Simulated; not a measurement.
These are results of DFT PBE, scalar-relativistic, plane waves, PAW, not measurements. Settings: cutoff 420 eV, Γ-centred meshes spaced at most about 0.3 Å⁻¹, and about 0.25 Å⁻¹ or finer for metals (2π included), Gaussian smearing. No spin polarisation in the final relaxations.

These are static total energies at zero pressure. All come from trial cells, and lower structures may exist.

**Question.** Order these relaxed structures of Mg3ZnTe4 by energy, lowest first, with the energy over the lowest of them.
A. Space group P-3m1 (No. 164), trigonal, a = 4.209 Å, c = 13.606 Å. Mg on a site of symmetry -3m is surrounded by 6 Te at 2.98 Å and 2 Mg at 3.46 Å; Mg on a site of symmetry 3m is surrounded by 6 Te at 2.98–2.99 Å, 1 Zn at 3.35 Å and 1 Mg at 3.46 Å; Zn is surrounded by 6 Te at 2.92 Å and 2 Mg at 3.35 Å; Te on its first site has 3 Zn at 2.92 Å and 3 Mg at 2.99 Å; 1 more site not described.
B. Space group P4/mmm (No. 123), tetragonal, a = 4.187 Å, c = 11.904 Å. Mg on a site of symmetry 4mm is surrounded by 6 Te at 2.96–2.99 Å; Mg on a site of symmetry 4/mmm is surrounded by 6 Te at 2.96–3.02 Å; Zn has 6 Te at 2.93–2.96 Å; Te on a site of symmetry 4mm is surrounded by 1 Zn at 2.93 Å and 5 Mg at 2.96–3.02 Å; 2 more sites not described.
C. Space group P-4m2 (No. 115), tetragonal, a = 4.533 Å, c = 12.924 Å. Around Mg on a site of symmetry -4m2 lie 4 Te at 2.81 Å; around Mg on a site of symmetry 2mm lie 4 Te at 2.81 Å; Zn has 4 Te at 2.71 Å; around Te on its first site lie 4 Mg at 2.81 Å; 1 more site not described.

**Answer.** C (0 meV/atom), A (116 meV/atom), B (131 meV/atom). Forms: C Mg and Zn ordered on zinc blende sites, P-4m2; A Mg and Zn ordered on nickel arsenide sites, P-3m1; B Mg and Zn ordered on rock salt sites, P4/mmm. Counting Te atoms around Mg and Zn (those within 1.25 times the shortest such distance or 1.15 times the sum of covalent radii, 1.27 where that leaves under three): C has Mg 4, Zn 4; A has Mg 6, Zn 6; B has Mg 6, Zn 6.

For metals, differences of a few meV/atom aren't resolved. Spin–orbit coupling, which can matter for Te, is left out. With atoms moved at random, P-4m2 came back. Other cells relaxed within their symmetry can be saddle points. Some structure types and database cells were kept out of the candidates from the start, so a known form may be missing.

Time and hardware: 3 of the runs behind this (PBE cell relaxation; inputs of 8 atoms) took 2.5 to 4.7 min of wall time each, on one thread of Arm Neoverse V2. Launch command: `dft run input.yaml --threads 1 --pin off --max-ram 2560MiB --backend cpu --events-out ev --progress --plain --runs-dir out`. The hosts were shared, and the program was a development build.
